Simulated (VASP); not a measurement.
# TePt (P6_3mc) in VASP: electric field gradients with PBE

Aim: the electric field gradients of TePt with PBE.

Everything below comes from runs of VASP 6.6.1. Logs are shortened: lines on timing, memory, paths and dates and some standing lists are left out, and cuts for length are marked.

### Step 1. The crystal as given

Symmetry: P6_3mc, No. 186, hexagonal system. The conventional cell has a = 4.117 Å, b = 4.117 Å, c = 7.418 Å, α = 90.00°, β = 90.00°, γ = 120.00°. Pt (site symmetry 3m) has 4 Te at 2.61 to 2.63 Å as nearest neighbours. Around Te (site symmetry 3m) lie 4 Pt at 2.61 to 2.63 Å.

Measurements of this composition are mostly on another form, of space group No. 166.

### Step 2. Electric field gradients, PBE

Contents of INCAR:

```
PREC = Accurate
ENCUT = 520
EDIFF = 1E-8
ISMEAR = -1
SIGMA = 0.03
LREAL = F
LASPH = T
NELM = 100
ALGO = Normal
ISIF = 2
LWAVE = F
LCHARG = F
GGA = PE
LEFG = T
NBANDS = 24
```

Contents of KPOINTS:

```
regular mesh
0
Gamma
  9 9 5
```

Contents of POSCAR:

```
TePt
1.0
    4.1169168713      0.0000000000      0.0000000000
   -2.0584584356      3.5653545958      0.0000000000
    0.0000000000      0.0000000000      7.4180090365
Pt Te
2 2
Direct
    0.3333333333      0.6666666667      0.0106579672
    0.6666666667      0.3333333333      0.5106579672
    0.3333333333      0.6666666667      0.3653420328
    0.6666666667      0.3333333333      0.8653420328
```

Potentials or basis: VASP PAW PBE potentials, release 64 (Pt, Te).

Run with:

```
cat potpaw_PBE.64/Pt/POTCAR potpaw_PBE.64/Te/POTCAR > POTCAR
mpirun -np 1 vasp_std > vasp.out
```

OUTCAR:

```text
PREC = Accurate
   ENCUT = 520
   EDIFF = 1E-8
   ISMEAR = -1
   LREAL = F
   LASPH = T
   NELM = 100
   ISIF = 2
   GGA = PE

 ion  position               nearest neighbor table
   1  0.333  0.667  0.011-   4 2.61   4 2.61   4 2.61   3 2.63
   2  0.667  0.333  0.511-   3 2.61   3 2.61   3 2.61   4 2.63
   3  0.333  0.667  0.365-   2 2.61   2 2.61   2 2.61   1 2.63
   4  0.667  0.333  0.865-   1 2.61   1 2.61   1 2.61   2 2.63

  LATTYP: Found a hexagonal cell.
 ALAT       =     4.1169168713
 C/A-ratio  =     1.8018360021

  Lattice vectors:

 A1 = (   4.1169168713,   0.0000000000,   0.0000000000)
 A2 = (  -2.0584584356,   3.5653545958,   0.0000000000)
 A3 = (   0.0000000000,   0.0000000000,   7.4180090365)

Analysis of symmetry for initial positions (statically):
=====================================================================
 Subroutine PRICEL returns:
 Original cell was already a primitive cell.

 Routine SETGRP: Setting up the symmetry group for a
 hexagonal supercell.

 Subroutine GETGRP returns: Found 12 space group operations
 (whereof  6 operations were pure point group operations)
 out of a pool of 24 trial point group operations.

The static configuration has the point symmetry C_3v.
 The point group associated with its full space group is C_6v.

Analysis of symmetry for dynamics (positions and initial velocities):
=====================================================================
 Subroutine PRICEL returns:
 Original cell was already a primitive cell.

 Routine SETGRP: Setting up the symmetry group for a
 hexagonal supercell.

 Subroutine GETGRP returns: Found 12 space group operations
 (whereof  6 operations were pure point group operations)
 out of a pool of 24 trial point group operations.

The dynamic configuration has the point symmetry C_3v.
 The point group associated with its full space group is C_6v.

 Subroutine INISYM returns: Found 12 space group operations
 (whereof  6 operations are pure point group operations),
 and found     1 'primitive' translations

----------------------------------------------------------------------------------------

                                     Primitive cell

  volume of cell :     108.8835

  direct lattice vectors                    reciprocal lattice vectors
     4.116916871  0.000000000  0.000000000     0.242900217  0.140238505  0.000000000
    -2.058458436  3.565354596  0.000000000     0.000000000  0.280477011  0.000000000
     0.000000000  0.000000000  7.418009036     0.000000000  0.000000000  0.134807061

  length of vectors
     4.116916871  4.116916871  7.418009036     0.280477011  0.280477011  0.134807061

  position of ions in fractional coordinates (direct lattice)
     0.333333333  0.666666667  0.010657967
     0.666666667  0.333333333  0.510657967
     0.333333333  0.666666667  0.365342033
     0.666666667  0.333333333  0.865342033

  ion indices of the primitive-cell ions
   primitive index   ion index
                 1           1
                 2           2
                 3           3
                 4           4

----------------------------------------------------------------------------------------

 KPOINTS: regular mesh

Automatic generation of k-mesh.
 Grid dimensions read from file:
 generate k-points for:    9    9    5

 Generating k-lattice:

  Cartesian coordinates                     Fractional coordinates (reciprocal lattice)
     0.026988913  0.015582056  0.000000000     0.111111111  0.000000000  0.000000000
[... 42 lines left out ...]
   number of dos      NEDOS =    301   number of ions     NIONS =      4
   total plane-waves  NPLWV =  57344
   dimension x,y,z NGX =    32 NGY =   32 NGZ =   56
   dimension x,y,z NGXF=    64 NGYF=   64 NGZF=  112
   ions per type =               2   2
   NGX,Y,Z   is equivalent  to a cutoff of  12.92, 12.92, 12.55 a.u.
   NGXF,Y,Z  is equivalent  to a cutoff of  25.84, 25.84, 25.10 a.u.
 SYSTEM =  unknown system
   PREC   = accura    normal or accurate (medium, high low for compatibility)
   ISTART =      0    job   : 0-new  1-cont  2-samecut
   ICHARG =      2    charge: 1-file 2-atom 10-const
   ISPIN  =      1    spin polarized calculation?
   LNONCOLLINEAR =      F non collinear calculations
   LSORBIT =      F    spin-orbit coupling
   LASPH  =      T    aspherical Exc in radial PAW
   ENCUT  =  520.0 eV  38.22 Ry    6.18 a.u.   7.65  7.65 13.79*2*pi/ulx,y,z
   NELM   =    100;   NELMIN=  2; NELMDL= -5     # of ELM steps
   EDIFF  = 0.1E-07   stopping-criterion for ELM
   LREAL  =      F    real-space projection
   EDIFFG = 0.1E-06   stopping-criterion for IOM
   NSW    =      0    number of steps for IOM
   IBRION =     -1    ionic relax: 0-MD 1-quasi-New 2-CG
   NFREE  =      0    steps in history (QN), initial steepest desc. (CG)
   ISIF   =      2    stress and relaxation
   ISYM   =      2    0-nonsym 1-usesym 2-fastsym
   POTIM  = 0.5000    time-step for ionic-motion
   TEBEG  =    0.0;   TEEND  =   0.0 temperature during run
   PSTRESS=    0.0 pullay stress
   NELECT =      32.0000    total number of electrons
   NUPDOWN=      -1.0000    fix difference up-down
   EMIN   =  10.00;   EMAX   =-10.00  energy-range for DOS
   EFERMI =   0.00;   METHOD = LEGACY
   ISMEAR =    -1;   SIGMA  =   0.03  broadening in eV -4-tet -1-fermi 0-gaus
   EFERMI_NEDOS =   21; number of points for ismear=-14 and -15
   IALGO  =     38    algorithm
   IMIX   =      4    mixing-type and parameters
     AMIX     =   0.40;   BMIX     =  1.00
     AMIX_MAG =   1.60;   BMIX_MAG =  1.00
  volume/ion in A,a.u.               =      27.22       183.70
  Fermi-wavevector in a.u.,A,eV,Ry     =   1.088439  2.056851 16.118815  1.184699
  Thomas-Fermi vector in A             =   2.224621
   LORBIT       =      0    0 simple, 1 ext, 2 COOP (PROOUT), +10 PAW based schemes
   GGA     = PE    functional components
   LHFCALC =     F    Hartree Fock is set to
   AEXX    =    0.0000 exact exchange contribution
   IVDW    =     0    specifies the selected vdW correction
   LEPSILON=     F    determine dielectric tensor
   LRPA    =     F    only Hartree local field effects (RPA)
 non-spin polarized calculation
  energy-cutoff  :      520.00
  volume of cell :      108.88
 maximum number of plane-waves:      2950
 NGX is ok and might be reduce to    32
   NGX = 15   NGY = 15   NGZ = 27

 number of electron      32.0000002 magnetization

 Free energy of the ion-electron system (eV)
  ---------------------------------------------------
  ext. energy  EPLUGINS =         0.00000000
  ---------------------------------------------------
  free energy    TOTEN  =       -18.86890470 eV

  energy without entropy =      -18.86110660  energy(sigma->0) =      -18.86500565

 E-fermi :   6.2291     XC(G=0):  -9.8235

 val. band max:        6.1679472377   @ k =   0.3333   0.2222   0.4000
 cond. band min:       6.2313879343   @ k =   0.2222  -0.0000   0.2000
 fundamental gap:      0.0634406966
 Fermi energy:         6.2291105927

 k-point     1 :       0.0000    0.0000    0.0000
  band No.  band energies     occupation
      1      -6.6177      2.00000
      2      -5.8574      2.00000
      3       0.4372      2.00000
      4       1.1622      2.00000
      5       1.5142      2.00000
      6       1.5142      2.00000
[... 637 lines left out ...]
     23      13.6271      0.00000
     24      13.7349      0.00000

 [... further k-points ...]

------------------------ aborting loop because EDIFF is reached ----------------------------------------

  FORCE on cell =-STRESS in cart. coord.  units (eV):
  Direction    XX          YY          ZZ          XY          YZ          ZX
  --------------------------------------------------------------------------------------
  -------------------------------------------------------------------------------------
  Total       -0.1477496     -0.1477496     -0.1622544     -0.0000000     -0.0000000      0.0000000
  in kB       -2.1740765     -2.1740765     -2.3875080     -0.0000000     -0.0000000      0.0000000
  external PRESSURE =      -2.2452204 kB  Pullay stress =       0.0000000 kB

 VOLUME and BASIS-vectors are now :
 -----------------------------------------------------------------------------
  energy-cutoff  :      520.00
  volume of cell :      108.88
      direct lattice vectors                 reciprocal lattice vectors
     4.116916871  0.000000000  0.000000000     0.242900217  0.140238505  0.000000000
    -2.058458436  3.565354596  0.000000000     0.000000000  0.280477011  0.000000000
     0.000000000  0.000000000  7.418009036     0.000000000  0.000000000  0.134807061

 POSITION                                       TOTAL-FORCE (eV/Angst)
 -----------------------------------------------------------------------------------
     -0.00000      2.37690      0.07906        -0.000000      0.000000     -0.006693
      2.05846      1.18845      3.78807         0.000000     -0.000000     -0.006693
     -0.00000      2.37690      2.71011        -0.000000      0.000000      0.006693
      2.05846      1.18845      6.41912         0.000000      0.000000      0.006693
 -----------------------------------------------------------------------------------
    total drift:                               -0.000000      0.000000      0.001156

  FREE ENERGIE OF THE ION-ELECTRON SYSTEM (eV)
  ---------------------------------------------------
  free  energy   TOTEN  =       -18.8689047007 eV

  energy  without entropy=      -18.8611066001  energy(sigma->0) =      -18.86500565

 Electric field gradients (V/A^2)
---------------------------------------------------------------------
 ion       V_xx      V_yy      V_zz      V_xy      V_xz      V_yz
---------------------------------------------------------------------
   1      64.108    64.108  -128.216    -0.000     0.000    -0.000
   2      64.108    64.108  -128.216    -0.000    -0.000     0.000
   3      45.515    45.515   -91.029    -0.000     0.000    -0.000
   4      45.515    45.515   -91.029    -0.000    -0.000     0.000
---------------------------------------------------------------------

 Electric field gradients after diagonalization (V/A^2)
 (convention: |V_zz| > |V_xx| > |V_yy|)
----------------------------------------------------------------------
 ion       V_xx      V_yy      V_zz     asymmetry (V_yy - V_xx)/ V_zz
----------------------------------------------------------------------
   1      64.109    64.108  -128.216       0.000
   2      64.109    64.108  -128.216       0.000
   3      45.515    45.515   -91.029       0.000
   4      45.515    45.515   -91.029       0.000
----------------------------------------------------------------------

           NMR quadrupolar parameters

 Cq : quadrupolar parameter    Cq=e*Q*V_zz/h
 eta: asymmetry parameters     (V_yy - V_xx)/ V_zz
 Q  : nuclear electric quadrupole moment in mb (millibarn)
----------------------------------------------------------------------
 ion       Cq(MHz)       eta       Q (mb)
----------------------------------------------------------------------
   1      -0.310       0.000       1.000
   2      -0.310       0.000       1.000
   3      -0.220       0.000       1.000
   4      -0.220       0.000       1.000
----------------------------------------------------------------------
```

Wall time 45 s (1 thread of Intel Xeon 6975P-C (Granite Rapids), shared host); peak memory 0.28 GiB.

What came out:

| Item | Value |
| --- | --- |
| Free energy | -18.8689 eV |
| Pressure | -0.2 GPa |
| Largest force | 0.007 eV/Å |
| Band gap on the k mesh | none (metal or under the smearing width) |

Forces on the atoms (eV/Å):
```
Pt   0.000  0.000 -0.007
Pt   0.000  0.000 -0.007
Te   0.000  0.000  0.007
Te   0.000  0.000  0.007
```

Electric field gradients, principal values (V/Å²):
| atom | Vxx | Vyy | Vzz |
| --- | --- | --- | --- |
| 1 Pt | 64.108 | 64.109 | -128.216 |
| 2 Pt | 64.108 | 64.109 | -128.216 |
| 3 Te | 45.515 | 45.515 | -91.029 |
| 4 Te | 45.515 | 45.515 | -91.029 |
